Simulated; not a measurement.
Relaxed sheet of PtSeS (a trial structure of the 1H type), cell area A = 10.472 Å²:

```
CELL_PARAMETERS angstrom
3.47734 0.00000 0.00000
-1.73867 3.01146 0.00000
0.00000 0.00000 32.00000
ATOMIC_POSITIONS crystal
Pt 0.00000 0.00000 0.50319
S 0.33333 0.66667 0.54461
Se 0.33333 0.66667 0.45220
```

Computed with an electronic-structure code, DFT PBE+D3(BJ), scalar-relativistic, plane waves, PAW. Plane waves to 420 eV, a k mesh through Γ of 15×15×1 on the computed 3-atom cell and Gaussian smearing (0.10 eV); no spin polarisation. The sheet is isolated along c (Coulomb cut-off).

Under biaxial strain, atoms relaxed, stress positive in compression; ΔE is the free energy at this smearing, of which the stress is the derivative:

```
strain (%)  σxx (N/m)  σyy (N/m)  ΔE (meV/cell) thickness (Å)
        -2      1.400      1.400          17.66          3.046
        +2     -1.205     -1.205          16.31          2.871
```

(1) Which in-plane elastic constants follow from the stresses?

(2) Do the energies agree?

(3) The unstrained thickness between the outer atoms is 2.957 Å. How does it respond?

Answers

(1) With εxx = εyy = ε the tension along x is (C11 + C12)ε. The central difference gives C11 + C12 = (1.400 − (-1.205))/0.04 = 65.1 N/m and C22 + C12 = 65.1 N/m. The layer modulus for a change of area, (C11 + C22 + 2C12)/4, is 32.6 N/m.

(2) The second difference [ΔE(−ε) + ΔE(+ε)]/(A·ε²) = (17.66 + 16.31) meV/(10.472 Å² × 0.0004) × 16.02 N/m per eV/Å² = 129.9 N/m should equal C11 + C22 + 2C12 = 130.2 N/m; they differ by 0.3 %, so the two routes agree. The stress in compression and in tension differ in size because of the third-order constants.

(3) d ln t/dε = (2.871 − 3.046)/(2.957 × 0.04) = -1.48: the sheet thins as it is stretched, as its bonds turn towards the plane.

Wall-clock times with 3 atoms in the input, where recorded: PBE+D3(BJ) cell relaxation, 1.8 min; PBE+D3(BJ) relaxation (5 runs), 85 s to 2.1 min each. They ran on one thread (processor not recorded). The times give a sense of scale, and aren't a controlled comparison. The program was a development build.
